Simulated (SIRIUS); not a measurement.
# Si3S: equation of state with PBE

Si3S:

```
Si S
1.0
     2.94485    0.00000    0.00000
    -1.47243    2.55032    0.00000
     0.00000    0.00000    7.45856
Si S
3 1
Direct
  0.00000 0.00000 0.69888
  0.00000 0.00000 0.30112
  0.33333 0.66667 0.00000
  0.33333 0.66667 0.50000
```

The cell was built by a generator and needn't be a form met in nature.

```yaml
Program: SIRIUS 7.12.0
Task: equation of state
Functional: PBE
Potentials_or_basis: PseudoDojo 0.4.1 PBE standard (scalar relativistic)
Cutoff: 725 eV
Density_cutoff: 2900 eV
k_mesh: 10 × 10 × 4
Occupations: fermi-dirac, width 0.05 eV
Spin: no spin polarisation
```

* Equilibrium volume: outside the volumes run

Energy against volume, from the lowest point:
```
volume (Å³/atom)  energy (meV/atom)
          13.164             202.52
          13.444             155.84
          13.724             115.04
          14.004              79.54
          14.284              48.82
          14.564              22.42
          14.844               0.00
```

All runs of the series together: 2.7 min on 1 thread of AMD EPYC 9R45 96-Core Processor (Zen 5), on a shared host.
